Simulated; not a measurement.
input.yaml

```yaml
crystal:
  lattice:
    - [-2.0845200097, 2.0845200097, 2.0845200097]
    - [2.0845200097, -2.0845200097, 2.0845200097]
    - [2.0845200097, 2.0845200097, -2.0845200097]
  atoms:
    - { symbol: Yb, position: [0.0, 0.0, 0.0] }
hamiltonian:
  xc: rpbe
  pseudopotentials:
    kind: paw
    paw:
      Yb: "pseudopotentials/Yb.paw"
basis:
  ecutwfc: 420
  fft_grid_basis: typed
kpoints:
  mp_grid: { grid: [12, 12, 12], shift: [0, 0, 0] }
magnetization:
  spin_polarized: false
scf:
  occupations: { method: fermi_dirac, width: 0.1 }
  lower_state_search: "off"
output:
  stress: true
  write_density: true
  write_potential: true
  elf: true
  volumetric_format: npy
```

Terminal output

```
Engine: dft, x86_64-unknown-linux-gnu
Pseudopotentials: kind: paw
Pseudopotential: Yb, paw, valence charge 24, recommended cutoff 420 eV (normal) 
Functional definition: RPBE
  parameter kappa = 0.804
  parameter beta = 0.06672455060314922
  exchange = rpbe_x(kappa = kappa, mu = beta*pi^2/3)
  correlation = pbe_c(beta = beta)
Crystal: 1 atoms, lattice volume = 36.231 Å³
Basis set: ecut = 420 eV, 683 PW (Γ)
Bands: 16, of which v1, the nominal top of the filled ones, is band 12 counted from 1 (11 counted from 0)
Symmetry: 48 space group operations
Space group: Im-3m (ITA 229), of the structure as read, at distance tolerance 3.3e-5 Å
k-points: 72 of 1728
Non-local potential: Yb, projectors of the file, l = 0: 3, l = 1: 2, l = 2: 2, l = 3: 3
PAW form: soft (Blöchl's): semilocal exchange-correlation on the pseudo side does not see the compensation charge
PAW frozen core: Yb, regenerated for the run's functional, and the local potential with it (the file was generated under x = pbe(κ = 0.804, μ = 0.2195149727645171), c = pbe(β = 0.06672455060314922))
PAW one-centre angular grid: Yb, 590 points (default); XC on 64 Gauss nodes
Initial density: superposition of atomic densities (neutral atoms: chi_scale 0, normalization atom), corrected by the library's trained network
Initial wavefunctions: pseudopotential atomic-orbital guess
Functional: x = rpbe, c = pbe(β = 0.06672455060314922)
SCF iter   1: F=—  HF=-13807.239179 eV  |F-HF|=—  |Δ(HF+E_count)|=         —  Δρ=1.23e-2  dr2=4.77e-2  ethr=1.77e-3  ⟨swp⟩=5.3  Hψ=5614  notcnv=0
SCF iter   2: F=—  HF=-13807.228002 eV  |F-HF|=—  |Δ(HF+E_count)|=   1.12e-2  Δρ=5.25e-3  dr2=8.99e-3  ethr=1.99e-4  ⟨swp⟩=1.9  Hψ=2547  notcnv=0
SCF iter   3: F=—  HF=-13807.226449 eV  |F-HF|=—  |Δ(HF+E_count)|=   1.55e-3  Δρ=2.71e-3  dr2=2.61e-3  ethr=3.75e-5  ⟨swp⟩=1.1  Hψ=1183  notcnv=0
SCF iter   4: F=—  HF=-13807.225978 eV  |F-HF|=—  |Δ(HF+E_count)|=   4.71e-4  Δρ=4.11e-4  dr2=3.41e-5  ethr=1.09e-5  ⟨swp⟩=2.8  Hψ=2012  notcnv=0
SCF iter   5: F=—  HF=-13807.226034 eV  |F-HF|=—  |Δ(HF+E_count)|=   5.62e-5  Δρ=1.47e-4  dr2=7.53e-6  ethr=1.42e-7  ⟨swp⟩=2.7  Hψ=2148  notcnv=0
SCF iter   6: F=—  HF=-13807.226038 eV  |F-HF|=—  |Δ(HF+E_count)|=   3.95e-6  Δρ=5.66e-5  dr2=1.65e-6  ethr=3.14e-8  ⟨swp⟩=2.1  Hψ=1862  notcnv=0
SCF iter   7: F=—  HF=-13807.226038 eV  |F-HF|=—  |Δ(HF+E_count)|=   8.99e-8  Δρ=9.65e-6  dr2=4.50e-8  ethr=4.17e-10  ⟨swp⟩=9.7  Hψ=10362  notcnv=0
SCF iter   8: F=-13807.226038 eV  HF=-13807.226038 eV  |F-HF|=1.33e-9  |Δ(HF+E_count)|=   1.47e-8  Δρ=3.27e-6  dr2=2.08e-9  ethr=1.88e-10  ⟨swp⟩=8.6  Hψ=7897  notcnv=0
SCF 1 converged in 8 iterations: F = -13807.226038 eV  dr2 = 2.08e-9
SCF converged after 8 iterations
Free energy (F): -13807.226038 eV
Harris-Foulkes:  -13807.226038 eV  (|F-HF|=1.33e-9)
Internal energy: -13807.145611 eV  (E = F + TS)
E sigma→0 (E₀):  -13807.185825 eV
Entropy (-TS):   -0.080427 eV (-80.427 meV/atom)
Fermi energy:    10.684397 eV
--- Per-component energies (eV) ---
  E_band       = -2.662620
  E_kinetic    = 353.851493
  E_local      = -6300.616631  (includes V_loc(G=0)·N_el)
  E_nonlocal   = 548.816300
  E_hartree    = 2740.230769
  E_xc         = -163.411494
  E_vxc        = -202.875566  (∫ρ·V_xc dr)
  E_paw        = -7365.790252  (= ΣΔE_a)
  E_vpaw       = 117.703928  (= ΣTr[D̂ρ^β])
  E_aug_tail   = 0.000003  (compensation charges beyond the density's cutoff)
  E_ewald      = -3620.079759
  E_core_change = -0.146039  (= ΣΔE_core)
  E_smearing   = -0.080427  (= −TS)
  E_closure    = 0.000000  (closes the sum)
  Σ components = -13807.226038   (vs F -13807.226038, Δ=0.00e0)
--- Stress (GPa, compression-positive) ---
        0.684744      -0.000000      -0.000000
       -0.000000       0.684744      -0.000000
        0.000000      -0.000000       0.684744
  P = ⅓ Tr σ = 0.6847 GPa (6.847 kbar)
--- Band table (eV; the first three rows and the last of 72) ---
  k-point 0: bands = ["-41.0769", "-13.2763", "-13.2763", "-13.2763", "5.5441", "10.0956", "10.0956", "10.0956", "10.2162", "10.2162", "10.2162", "10.2426", "13.6294", "13.6294", "13.6294", "15.4862"]
  k-point 1: bands = ["-41.0758", "-13.2993", "-13.2837", "-13.2763", "5.7126", "10.0966", "10.0975", "10.1001", "10.2109", "10.2136", "10.2136", "10.2349", "13.4860", "13.5382", "13.8039", "15.2729"]
  k-point 2: bands = ["-41.0726", "-13.3614", "-13.3039", "-13.2764", "6.1996", "10.1000", "10.1017", "10.1134", "10.1974", "10.1977", "10.2077", "10.2265", "13.1324", "13.1338", "14.3140", "15.0669"]
  k-point 71: bands = ["-41.0460", "-13.5112", "-13.5112", "-13.5112", "10.0961", "10.1337", "10.1337", "10.1337", "10.1557", "10.1557", "10.2268", "10.2268", "10.2268", "15.7938", "15.7938", "15.7938"]
```

Timing: the RPBE equation of state behind this took 1.2 s of wall time on 2 threads of Intel Xeon 6975P-C (Granite Rapids). The host was shared, so the time is rough. The program was a development build.
